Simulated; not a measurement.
SrHfN2, ordered on the wurtzite lattice (P3m1) with 4 atoms a cell, relaxed with r2SCAN: the symmetry is P3m1 (No. 156, trigonal); conventional cell a = 3.683 Å, c = 6.212 Å, 18.24 Å³ an atom. Around Sr lie 4 N at 2.37–2.74 Å; around Hf lie 4 N at 1.91–2.19 Å; around N lie 3 Hf at 2.19 Å and 1 Sr at 2.74 Å; around N lie 1 Hf at 1.91 Å and 3 Sr at 2.37 Å. One-shot G0W0@PBE in a plane-wave code on a 6×6×2 mesh (contour deformation, no spin-orbit coupling), from a PBE gap of 1.562 eV over the mesh points (the G0W0 gap is indirect on the mesh); the number N of bands summed and the screening cutoff rise together. These are computed values for a spin-unpolarised cell that may be hypothetical; none is a measurement.

```
  N  cutoff (eV)  1000/N  G0W0 gap (eV)
141           80   7.092          1.949
297          140   3.367          2.147
```

Task: Lay a straight line in 1000/N through these rows.

Result: The slope is -0.0532 eV per unit of 1000/N and the intercept 2.326 eV.

Task: Predict the gap at N = 527 (210 eV).

Result: 2.326 + (-0.0532) × 1.898 = 2.225 eV; the run gives 2.233 eV, +0.008 eV from the line.

Task: With that run's result added, what limit do the last two rows suggest?

Result: Their slope is (2.233 − 2.147)/(1.898 − 3.367) = -0.0585, which meets 1/N = 0 at 2.34 eV, against 2.326 eV from the first line. The slope steepens, so 1/N isn't yet asymptotic and the true limit probably lies higher still; the k mesh isn't extrapolated.

No spin-orbit coupling is included; it can move band edges with weight on the heavy atoms by tenths of an eV.

Timing: 3 timed runs behind this (inputs of 4 atoms) needed 65 s to 26 min of wall time each, on 2 threads of Arm Neoverse V2. Launch command: `dft run input.yaml --threads 2 --pin off --max-ram 3686MiB --backend cpu --events-out ev --progress --plain --runs-dir out`. The hosts were shared, so the times are rough. The program was a development build.
